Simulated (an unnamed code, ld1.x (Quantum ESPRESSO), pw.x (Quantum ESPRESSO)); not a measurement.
**From atom to crystal: RRKJ potential for Be (Z = 4)**

```json
{
 "Element": "beryllium (Be)",
 "Generator": "ld1.x (Quantum ESPRESSO) 7.5",
 "Type": "norm-conserving RRKJ (Kleinman–Bylander form)",
 "Functional": "PBE",
 "Relativity": "scalar-relativistic",
 "Frozen core": "[He]",
 "Valence charge": "2",
 "Reference configuration": "2s2 2p0",
 "Partial waves": "2p (bound, empty): rc 2.90 bohr; 3d channel at 0.45 Ry: rc 2.85 bohr; 2s (bound): rc 1.70 bohr",
 "Local potential": "the s channel",
 "Core correction": "none"
}
```

Atomic tests: cutoffs needed: 10 Ry and 30 Ry (the cutoffs (Ry, on a coarse ladder) from which the occupation-weighted sum of valence levels, in a spherical-Bessel basis at the reference potential, stays within 10 and 1 mRy of its value at 400 Ry); ghost test: no extra level below or beside the all-electron valence levels (p, d, s, f tested) (spherical-Bessel basis up to 400 Ry, 20 bohr box); largest excitation error: -61 meV (all-electron minus pseudo) for 2s0 2p1, out of 5 test configurations.

Crystal test: fcc Be in pw.x 7.5, no spin, 18³ k-points, Fermi–Dirac smearing 0.01 Ry, cutoffs 40/160 Ry. The reference is all-electron LAPW (unnamed code) with the same functional, mesh and smearing; V0 and B0 come from Birch–Murnaghan fits to the pressures at five volumes. Errors are pseudo minus all-electron; Δ is the rms difference of the E(V) curves that follow from these fits, minima aligned, over ±6 % about the mean V0. Mesh and smearing are coarse, so the numbers serve the comparison and aren't converged zero-temperature values; the lattice is a test structure that the element need not adopt.

All-electron: a0 = 3.160 Å (V0 = 7.89 Å³/atom), B0 = 119.0 GPa.

**Question.** How far does the potential miss the all-electron equation of state?

**Answer.** mean pressure error (GPa): -8.31. The pressure does not cross zero within the volumes sampled, so no fit is given. The largest radius (2.90 bohr) exceeds half the bond length (2.11 bohr), so the spheres overlap, which is one possible source of error among others. This is a poor potential for the solid.

```json
{"V (Å³/atom)": "7.518", "P all-electron (GPa)": "6.22", "P pseudo (GPa)": "-3.85"}
{"V (Å³/atom)": "7.716", "P all-electron (GPa)": "2.75", "P pseudo (GPa)": "-6.33"}
{"V (Å³/atom)": "7.914", "P all-electron (GPa)": "-0.36", "P pseudo (GPa)": "-8.57"}
{"V (Å³/atom)": "8.112", "P all-electron (GPa)": "-3.15", "P pseudo (GPa)": "-10.58"}
{"V (Å³/atom)": "8.310", "P all-electron (GPa)": "-5.65", "P pseudo (GPa)": "-12.39"}
```

**Question.** At the middle volume, how do free energy and pressure move when the wave cutoff is lowered (ecutrho kept at four times it)?

**Answer.**

| cutoff (Ry) | shift of F (meV/atom) | shift of P (GPa) |
| --- | --- | --- |
| 18 | +7.6 | +0.16 |
| 24 | +5.9 | -0.00 |
| 32 | +1.9 | -0.11 |

Input at the middle volume:

```
&control
  calculation='scf', prefix='x', pseudo_dir='./', outdir='./tmp', tstress=.true., disk_io='none'
/
&system
  ibrav=0, nat=1, ntyp=1, ecutwfc=40, ecutrho=160, nbnd=8,
  occupations='smearing', smearing='fd', degauss=0.01
/
&electrons
  conv_thr=1e-09, mixing_beta=0.4, electron_maxstep=70
/
ATOMIC_SPECIES
Be 1.0 Be.UPF
CELL_PARAMETERS angstrom
  0.00000000 1.58169236 1.58169236
  1.58169236 0.00000000 1.58169236
  1.58169236 1.58169236 0.00000000
ATOMIC_POSITIONS crystal
Be 0.0000 0.0000 0.0000
K_POINTS automatic
18 18 18 0 0 0
```

```bash
pw.x < Be.scf.in > Be.scf.out
```

Lines of the output:

```
Message from routine setup:
     using ibrav=0 with symmetry is DISCOURAGED, use correct ibrav instead
     lattice parameter (alat)  =       4.2270  a.u.
     unit-cell volume          =      53.4063 (a.u.)^3
     number of electrons       =         2.00
     number of Kohn-Sham states=            8
     kinetic-energy cutoff     =      40.0000  Ry
     charge density cutoff     =     160.0000  Ry
     scf convergence threshold =      1.0E-09
     Exchange-correlation= PBE
     number of k points=   195  Fermi-Dirac smearing, width (Ry)=  0.0100
     iteration #  1     ecut=    40.00 Ry     beta= 0.40
     total energy              =      -2.27364738 Ry
     estimated scf accuracy    <       0.00045916 Ry
     iteration #  2     ecut=    40.00 Ry     beta= 0.40
     total energy              =      -2.27444928 Ry
     estimated scf accuracy    <       0.00016750 Ry
     iteration #  3     ecut=    40.00 Ry     beta= 0.40
     total energy              =      -2.27447777 Ry
     estimated scf accuracy    <       0.00000011 Ry
     iteration #  4     ecut=    40.00 Ry     beta= 0.40
     total energy              =      -2.27447775 Ry
     estimated scf accuracy    <       0.00000003 Ry
     iteration #  5     ecut=    40.00 Ry     beta= 0.40
     the Fermi energy is     8.4100 ev
!    total energy              =      -2.27447775 Ry
     estimated scf accuracy    <          1.1E-10 Ry
     smearing contrib. (-TS)   =      -0.00051917 Ry
     The total energy is F=E-TS. E is the sum of the following terms:
     one-electron contribution =       1.97089244 Ry
     hartree contribution      =       0.00312606 Ry
     xc contribution           =      -1.18011809 Ry
     ewald contribution        =      -3.06785899 Ry
     convergence has been achieved in   5 iterations
          total   stress  (Ry/bohr**3)                   (kbar)     P=      -85.65
     Message from routine punch:
     Nothing written, as per user request (disk_io='none')
```

The run at the middle volume (195 k-points, 5 iterations) took about 4.1 s on one core of a shared host (Neoverse-V1, 32 threads, 247 GiB, load 13).
